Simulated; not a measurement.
An input:

```yaml
crystal:
  lattice:
    - [0.0, 5.2144892299, 5.2144892299]
    - [5.2144892299, 0.0, 5.2144892299]
    - [5.2144892299, 5.2144892299, 0.0]
  atoms:
    - { symbol: Rb, position: [0.125, 0.125, 0.125] }
    - { symbol: Rb, position: [0.875, 0.875, 0.875] }
hamiltonian:
  xc: r2scan
  pseudopotentials:
    kind: paw
    paw:
      Rb: "pseudopotentials/Rb.paw"
basis:
  ecutwfc: 500
  fft_grid_basis: typed
kpoints:
  mp_grid: { grid: [9, 9, 9], shift: [0, 0, 0] }
magnetization:
  spin_polarized: false
scf:
  occupations: { method: fermi_dirac, width: 0.1 }
output:
  write_density: true
  write_potential: true
  elf: true
  volumetric_format: npy
```

and its output:

```
Engine: dft, x86_64-unknown-linux-gnu
Pseudopotentials: kind: paw
Pseudopotential: Rb, paw, valence charge 9, recommended cutoff 500 eV (meta_gga) 
Functional definition: r2SCAN
  parameter k0 = 0.174
  parameter k1 = 0.065
  parameter a1 = 4.9479
  exchange = r2scan_x(k0 = k0, k1 = k1, a1 = a1)
  correlation = r2scan_c
Crystal: 2 atoms, lattice volume = 283.573 Å³
Basis set: ecut = 500 eV, 7239 PW (Γ), exchange–correlation on 216×216×216 points (64 copies of the dense FFT grid, shifted against one another)
Bands: 13, of which v1, the nominal top of the filled ones, is band 9 counted from 1 (8 counted from 0)
Symmetry: 48 space group operations
Space group: Fd-3m (ITA 227), of the structure as read, at distance tolerance 6.6e-5 Å
k-points: 35 of 729
Non-local potential: Rb, projectors of the file, l = 0: 3, l = 1: 2, l = 2: 2
PAW form: soft (Blöchl's): semilocal exchange-correlation on the pseudo side does not see the compensation charge
PAW frozen core: Rb, regenerated for the run's functional (the file was generated under x = pbe(κ = 0.804, μ = 0.2195149727645171), c = pbe(β = 0.06672455060314922))
PAW one-centre angular grid: Rb, 302 points (default); XC on 160 Gauss nodes
Initial density: superposition of atomic densities (neutral atoms: chi_scale 0, normalization atom), corrected by the library's trained network
Initial wavefunctions: pseudopotential atomic-orbital guess
Functional: x = r2scan, c = r2scan; τ floored in thin density (d = 2e-4 eV/Å³)
SCF iter   1: F=—  HF=-6555.394407 eV  |F-HF|=—  |Δ(HF+E_count)|=         —  Δρ=1.85e-3  dr2=1.31e-2  dr2_τ=1.12e-3  ethr=1.77e-3  ⟨swp⟩=7.4  Hψ=2960  notcnv=0
SCF iter   2: F=—  HF=-6555.402093 eV  |F-HF|=—  |Δ(HF+E_count)|=   7.69e-3  Δρ=1.27e-3  dr2=7.20e-3  dr2_τ=1.46e-4  ethr=7.25e-5  ⟨swp⟩=2.9  Hψ=1182  notcnv=0
SCF iter   3: F=—  HF=-6555.405573 eV  |F-HF|=—  |Δ(HF+E_count)|=   3.48e-3  Δρ=5.08e-4  dr2=2.00e-3  dr2_τ=2.27e-4  ethr=4.00e-5  ⟨swp⟩=3.0  Hψ=790  notcnv=0
SCF iter   4: F=—  HF=-6555.406757 eV  |F-HF|=—  |Δ(HF+E_count)|=   1.18e-3  Δρ=2.73e-4  dr2=9.18e-4  dr2_τ=1.34e-5  ethr=1.11e-5  ⟨swp⟩=2.0  Hψ=496  notcnv=0
SCF iter   5: F=—  HF=-6555.407356 eV  |F-HF|=—  |Δ(HF+E_count)|=   5.99e-4  Δρ=2.54e-4  dr2=1.46e-4  dr2_τ=6.58e-5  ethr=5.10e-6  ⟨swp⟩=2.4  Hψ=619  notcnv=0
SCF iter   6: F=—  HF=-6555.407567 eV  |F-HF|=—  |Δ(HF+E_count)|=   2.11e-4  Δρ=5.66e-5  dr2=8.60e-6  dr2_τ=4.75e-6  ethr=8.12e-7  ⟨swp⟩=2.0  Hψ=736  notcnv=0
SCF iter   7: F=—  HF=-6555.407550 eV  |F-HF|=—  |Δ(HF+E_count)|=   1.77e-5  Δρ=5.57e-6  dr2=1.18e-7  dr2_τ=3.58e-8  ethr=4.78e-8  ⟨swp⟩=2.0  Hψ=737  notcnv=0
SCF iter   8: F=-6555.407550 eV  HF=-6555.407550 eV  |F-HF|=5.14e-8  |Δ(HF+E_count)|=   6.26e-7  Δρ=1.57e-6  dr2=9.21e-9  dr2_τ=2.65e-10  ethr=5.56e-10  ⟨swp⟩=6.4  Hψ=2148  notcnv=0
SCF 1 converged in 8 iterations: F = -6555.407550 eV  dr2 = 9.21e-9
SCF converged after 8 iterations
Free energy (F): -6555.407550 eV
Harris-Foulkes:  -6555.407550 eV  (|F-HF|=5.14e-8)
Internal energy: -6555.351349 eV  (E = F + TS)
E sigma→0 (E₀):  -6555.379450 eV
Entropy (-TS):   -0.056201 eV (-28.100 meV/atom)
Fermi energy:    0.576092 eV
--- Per-component energies (eV) ---
  E_band       = -283.012936
  E_kinetic    = 381.424176
  E_local      = -1674.090297  (includes V_loc(G=0)·N_el)
  E_nonlocal   = 345.233391
  E_hartree    = 509.584290
  E_xc         = -245.088087
  E_vxc        = -296.339474  (∫ρ·V_xc dr)
  E_paw        = -5269.664401  (= ΣΔE_a)
  E_vpaw       = -75.061034  (= ΣTr[D̂ρ^β])
  E_aug_tail   = -0.000001  (compensation charges beyond the density's cutoff)
  E_vtau       = 16.653841  (kinetic-family band-sum trace: ∫τ·v_τ [+ j·A + Jᵃ·Aᵃ] dr)
  E_ewald      = -602.456566
  E_core_change = -0.293855  (= ΣΔE_core)
  E_smearing   = -0.056201  (= −TS)
  E_closure    = -0.000000  (closes the sum)
  Σ components = -6555.407550   (vs F -6555.407550, Δ=0.00e0)
--- Band table (eV; the first three rows and the last of 35) ---
  k-point 0: bands = ["-30.0501", "-30.0381", "-13.5940", "-13.5940", "-13.5940", "-13.5218", "-13.5218", "-13.5218", "-1.0286", "2.7505", "2.7505", "2.7505", "2.9789"]
  k-point 1: bands = ["-30.0498", "-30.0384", "-13.5950", "-13.5950", "-13.5938", "-13.5222", "-13.5208", "-13.5208", "-0.9647", "2.4078", "2.6859", "2.6859", "2.9749"]
  k-point 2: bands = ["-30.0491", "-30.0391", "-13.5974", "-13.5974", "-13.5933", "-13.5233", "-13.5184", "-13.5184", "-0.7761", "1.7946", "2.5820", "2.5820", "2.9487"]
  k-point 34: bands = ["-30.0449", "-30.0433", "-13.6104", "-13.6086", "-13.5652", "-13.5522", "-13.5078", "-13.5062", "0.5271", "1.0020", "1.1732", "1.3330", "3.0260"]
```

Command:

```sh
dft run input.yaml --threads 1 --pin off --max-ram 3584MiB --backend cpu --events-out ev --progress --plain --runs-dir out
```

On 1 thread of Intel(R) Xeon(R) Platinum 8259CL CPU @ 2.50GHz (Skylake/Cascade Lake) (shared host) this took about 31 s of wall time and 31 s of CPU time.
